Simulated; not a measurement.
# Relaxing carbon (bcc)

Computed with DFT, RPBE, plane waves (420 eV) with PAW, scalar-relativistic. The PAW files were generated under PBE, with cores re-solved for the functional.

k-point mesh 18×18×18, Fermi-Dirac smearing 0.1 eV, no spin polarisation. Cell and atoms relax.

Starting structure:

```yaml
crystal:
  lattice:
    - [-1.1826249197, 1.1826249197, 1.1826249197]
    - [1.1826249197, -1.1826249197, 1.1826249197]
    - [1.1826249197, 1.1826249197, -1.1826249197]
  atoms:
    - { symbol: C, position: [0.0, 0.0, 0.0] }
hamiltonian:
  xc: rpbe
  pseudopotentials:
    kind: paw
    paw:
      C: "pseudopotentials/C.paw"
basis:
  ecutwfc: 420
  fft_grid_basis: typed
kpoints:
  mp_grid: { grid: [18, 18, 18], shift: [0, 0, 0] }
magnetization:
  spin_polarized: false
scf:
  occupations: { method: fermi_dirac, width: 0.1 }
relax:
  max_steps: 60
  f_tol: 0.01
  cell: {}
```

Question: The pressure at the start is 5.9 GPa. By how much does the volume change?

Answer: From 6.62 to 6.83 Å³ per atom, 3.2 %. The final cell has a = 2.390 Å.

Question: How much energy does the relaxation gain?

Answer: 3.8 meV per atom.

Cost: the RPBE relaxation behind this took 3.1 s (wall time) on 2 threads (processor not recorded). The program was a development build.
